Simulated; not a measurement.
TiTe: relaxation of cell and atoms with PBEsol

Crystal: TiTe.

```
CELL_PARAMETERS angstrom
3.63109 0.00000 0.00000
0.00000 3.63109 0.00000
0.00000 0.00000 3.63109
ATOMIC_POSITIONS crystal
Ti 0.00000 0.00000 0.00000
Te 0.50000 0.50000 0.50000
```

The cell comes from a database or a generator and needn't be the stable form of this composition.

```yaml
Program: an electronic-structure code
Task: relaxation of cell and atoms
Functional: PBEsol
Potentials_or_basis: built-in PAW
Cutoff: "420 eV (not typed: the program's choice for these potentials)"
k_mesh: 7 × 7 × 7
Occupations: fermi-dirac, width 0.05 eV
Spin: no spin polarisation
Target_pressure: 30 GPa
Target_pressure_GPa: 30
```

| Quantity | Value |
| --- | --- |
| Relaxed volume | 15.99 Å³/atom |
| Relaxed cell | a = 3.174 Å, b = 3.174 Å, c = 3.174 Å, α = 90.00°, β = 90.00°, γ = 90.00° |
| Space group after relaxing (to 0.05 Å) | Pm-3m (No. 221) |
| Energy change on relaxing (the enthalpy is what falls) | +5.0 meV/atom |
| Ionic steps | 7 |
| Pressure after relaxing | 30.0 GPa |
| Band gap on the k mesh | none (metal or under the smearing width) |

The path:
```csv
step,energy change (eV),largest force (eV/Å),volume (Å³)
1,0.0000,0.0000,47.88
2,-0.4547,0.0000,41.21
3,-0.3967,0.0000,35.19
4,0.2820,0.0000,30.72
5,-0.0232,0.0000,32.16
6,0.0075,0.0000,31.99
7,0.0100,0.0000,31.99
```

Final structure:
```yaml
crystal:
  lattice:
    - [3.17445, 0.00000, 0.00000]
    - [0.00000, 3.17445, 0.00000]
    - [0.00000, 0.00000, 3.17445]
  atoms:
    - { symbol: Ti, position: [0.00000, 0.00000, 0.00000] }
    - { symbol: Te, position: [0.50000, 0.50000, 0.50000] }
```

Levels at points of the mesh, in eV from the Fermi level:
| k point | band 10 | band 11 | band 12 | band 13 | band 14 | band 15 | band 16 | band 17 | band 18 |
| --- | --- | --- | --- | --- | --- | --- | --- | --- | --- |
| (0.00, 0.00, 0.00) | -15.60 | -2.08 | -2.08 | -0.63 | -0.63 | -0.63 | 1.59 | 1.59 | 1.59 |

Run time: 6.1 s on 2 threads of Arm Neoverse V1, with other jobs on the host, peak memory 0.32 GiB.

Caveat: the volume moved by over 15 %; the plane-wave basis is chosen anew once the cell has moved, so the energies of steps on either side of that aren't comparable; the PAW data sets come from PBE, with cores solved anew for the run's functional, which leaves a small shift of forces and pressure. Spin-orbit coupling is left out, which matters for the levels of Te.
